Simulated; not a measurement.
# From the elastic tensor of ScS to moduli and sound speeds

Method: DFT PBE, scalar-relativistic, plane waves, PAW. Settings: 420 eV plane-wave cutoff, Γ-centred 18×18×18 mesh, Fermi-Dirac smearing of 0.15 eV. No spin polarisation.

Space group Fm-3m (No. 225), cubic, a = 5.222 Å. Sc has 6 S at 2.61 Å; S has 6 Sc at 2.61 Å.

The cell was relaxed from a distorted copy of a database structure. In a metal, frequencies and elastic constants depend on the k mesh and the smearing, soft modes and shear constants most.

Relaxed-ion constants (GPa, on the Cartesian axes of the calculation):
```
232.8  30.8  30.8   0.0   0.0   0.0
 30.8 232.8  30.8   0.0   0.0   0.0
 30.8  30.8 232.8   0.0   0.0   0.0
  0.0   0.0   0.0  34.8   0.0   0.0
  0.0   0.0   0.0   0.0  34.8   0.0
  0.0   0.0   0.0   0.0   0.0  34.8
```

Density 3.593 g/cm³; 2 atoms in 35.60 Å³.

With S = C⁻¹: B_V = (C11+C22+C33+2(C12+C13+C23))/9, G_V = (C11+C22+C33−C12−C13−C23+3(C44+C55+C66))/15, 1/B_R = S11+S22+S33+2(S12+S13+S23), 15/G_R = 4(S11+S22+S33−S12−S13−S23)+3(S44+S55+S66); Hill is their mean. Then v_l = √((B+4G/3)/ρ), v_t = √(G/ρ), v_m = [(2/v_t³+1/v_l³)/3]^(−1/3) and Θ = (ħ/k_B)·v_m·(6π²n/V)^(1/3) for n atoms in the volume V; E = 9BG/(3B+G), ν = (3B−2G)/(2(3B+G)) and A^U = 5G_V/G_R + B_V/B_R − 6.

| Quantity | Value |
| --- | --- |
| Bulk modulus, Voigt / Reuss / Hill | 98.1 / 98.1 / 98.1 GPa |
| Shear modulus, Voigt / Reuss / Hill | 61.3 / 47.2 / 54.3 GPa |
| Young's modulus | 137 GPa |
| Poisson ratio | 0.267 |
| Pugh ratio B/G | 1.81 (over 1.75, the rule of thumb for ductile) |
| Universal anisotropy index | 1.49 |
| Longitudinal and transverse sound speeds | 6889 and 3886 m/s |
| Debye temperature from the mean sound speed | 493 K |

The PBE elastic-constant run behind this (2 atoms in its input) took 5.6 min of wall time on one thread of AMD EPYC (Zen 3), with a peak memory of 0.7 GiB. Launch command: `dft run input.yaml --threads 1 --pin off --max-ram 2560MiB --backend cpu --events-out ev --progress --plain --runs-dir out`. The host was shared, so the time is rough. The program was a development build.
